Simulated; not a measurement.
# CaC2-type LuC2

The computed numbers are results of PBE, scalar-relativistic (no spin polarisation) in a plane-wave PAW code at 420 eV, 14×14×14 k-mesh, Gaussian smearing of 0.05 eV. The datasets are the program's generated set soft_2.

```yaml
crystal:
  lattice:
    - [-1.78501, 1.78501, 3.02254]
    - [1.78501, -1.78501, 3.02254]
    - [1.78501, 1.78501, -3.02254]
  atoms:
    - { symbol: Lu, position: [0.00000, 0.00000, 0.00000] }
    - { symbol: C, position: [0.39196, 0.39196, 0.00000] }
    - { symbol: C, position: [0.60804, 0.60804, 0.00000] }
```

The cell was built from a prototype; the rare earths' dicarbides are known in this structure.

The cell is relaxed to zero pressure at this level.

Path: Γ–X–P–N–Γ–M–S | S0–Γ | X–R | G–M, with Γ = (0.000, 0.000, 0.000), X = (0.000, 0.000, 0.500), P = (0.250, 0.250, 0.250), N = (0.000, 0.500, 0.000), M = (0.500, 0.500, -0.500), S = (0.337, 0.663, -0.337), S0 = (-0.337, 0.337, 0.337), R = (-0.174, 0.174, 0.500), G = (0.500, 0.500, -0.174) in reciprocal vectors of the calculation's cell.

Question: Is it a metal or an insulator, and if it has a gap, where are the band edges on this path?

Answer: A metal: bands cross the Fermi level.

Bands as a text map, energy in eV from the Fermi level (dashes), each leg drawn with the same width:
```
  3.71 |                     **    *   *  *   ** *                   *  **   
  3.43 |*  * *                    * *** *    *  * **     ***          **  *  
  3.14 |  * *                  *       * ****    *     *           ***     **
  2.86 | * *  *              *     *  *           ***         *****     *    
  2.57 |*      **                   **                    ****        *      
  2.29 |         *          * * *                   *                        
  2.00 |          *          *          *         ** *  *                    
  1.71 |  **                * *  *                                     *     
  1.43 |           *       *   *                 *   *                       
  1.14 |                       *  *    *              *  *                   
  0.86 | *          *     *     *               *     *                 *    
  0.57 |* *                     *  ***                    **          *      
  0.29 |             *   *       *    *        *       *                     
  0.00 |----------------*--------*-----*----------------*----------------*---
 -0.29 | *            **          *     *     *         *            *       
 -0.57 |*                          ***   *   *           ***              *  
 -0.86 | *           *                    ***                      **      **
 -1.14 |                                                                     
 -1.43 |  *         *                                             *          
 -1.71 |           *                                             *           
 -2.00 |   *                                                                 
 -2.29 |    *     *                                             *            
 -2.57 |         *                      **                     *             
 -2.86 |     *       ****              *  *****               *           ***
 -3.14 |**    ***  **    **        ****        **         ****          **   
 -3.43 | **                ****   *   *          ***     *            **     
 -3.71 |   ***    *            ** *  * ****         *    *        ****       
 -4.00 |***   ****               ****      ****      *  * ********        ***
        Γ      X      P      N      Γ      M      SS       ΓX      RG       M
```

The calculation's cell holds 33 valence electrons, an odd number. Without magnetic order each band takes two, so one stays part-filled and the crystal must be a metal. (Only strong correlation, outside this picture, could make a Mott insulator of it.)

Spin–orbit coupling, which matters for such heavy elements, is left out. Spin polarisation wasn't tried.

Cost: the PBE single point behind this (3 atoms in its input) took 37 s of wall time on 2 threads of Arm Neoverse V2, with a peak memory of 0.68 GiB. Command: `dft run input.yaml --threads 2 --pin off --max-ram 2662MiB --backend cpu --events-out ev --progress --plain --runs-dir out`. The host was shared with other jobs. The program was a development build.
